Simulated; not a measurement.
# HgI2: the cost of one run

Program: an electronic-structure code. Level of theory: DFT PBE+D3(BJ), scalar-relativistic, plane waves, PAW. These are calculated values, not measurements.

## Step 1: Starting point

The structure is hexagonal, space group P-6m2 (No. 187). The conventional cell has a = 4.158 Å, b = 4.158 Å, c = 7.920 Å, α = 90.00°, β = 90.00°, γ = 120.00°. Hg (site symmetry -6m2) has 6 I at 3.07 Å as nearest neighbours. I (site symmetry 3m) has 3 Hg at 3.07 Å as nearest neighbours.

Structure file:

```cif
data_structure
_symmetry_space_group_name_H-M 'P 1'
_symmetry_Int_Tables_number 1
_cell_length_a 4.1575
_cell_length_b 4.1575
_cell_length_c 7.9199
_cell_angle_alpha 90.000
_cell_angle_beta 90.000
_cell_angle_gamma 120.000
_cell_volume 118.56
loop_
_atom_site_label
_atom_site_type_symbol
_atom_site_fract_x
_atom_site_fract_y
_atom_site_fract_z
_atom_site_occupancy
Hg1 Hg 0.00000 0.00000 0.00000 1
I1 I 0.33333 0.66667 0.75778 1
I2 I 0.33333 0.66667 0.24222 1
```

It is the end of an earlier relaxation with the same method, from a generated guess; it needn't be the stable form of this composition. At a tolerance of 0.02 Å it has space group P-6m2 (No. 187); it has 39.52 Å³/atom, an uncorrected energy of -0.09 eV/atom over the elements.

## Step 2: Electronic structure at the relaxed geometry

input.yaml

```yaml
crystal:
  lattice:
    - [4.1575475148, 0.0, 0.0]
    - [-2.0787737574, 3.6005417652, 0.0]
    - [0.0, 0.0, 7.9199091151]
  atoms:
    - { symbol: Hg, position: [0.0, 0.0, 0.0] }
    - { symbol: I, position: [0.3333333333, 0.6666666667, 0.7577790784] }
    - { symbol: I, position: [0.3333333333, 0.6666666667, 0.2422209216] }
basis:
  ecutwfc: 420
kpoints:
  mp_grid: { grid: [12, 12, 6] }
  band_path:
    path:
      - [[0.0, 0.0, 0.0], [0.5, 0.0, 0.0], [0.33333333, 0.33333333, 0.0], [0.0, 0.0, 0.0], [0.0, 0.0, 0.5], [0.5, 0.0, 0.5], [0.33333333, 0.33333333, 0.5], [0.0, 0.0, 0.5]]
      - [[0.5, 0.0, 0.5], [0.5, 0.0, 0.0]]
      - [[0.33333333, 0.33333333, 0.5], [0.33333333, 0.33333333, 0.0]]
    npoints: 14
hamiltonian:
  xc: pbe
  dispersion: d3bj
scf:
  occupations: { method: gaussian, width: 0.02 }
  n_extra_bands: 7
output:
  forces: true
  stress: true
  eigenvalues: true
  populations: true
  dos: { projected: true, de: 0.02, nscf_kmesh: { grid: [18, 18, 9] } }
  bader: true
```

On the command line:

```sh
$ dft run input.yaml --threads 1 --pin off --max-ram 2048MiB --backend cpu --events-out ev --progress --plain --runs-dir out
```

**Question.** How long does this run take on 1 thread of AMD EPYC 7R13 (Zen 3), shared host, and how much memory does it need?

About 85 s, with a peak of 0.76 GiB.
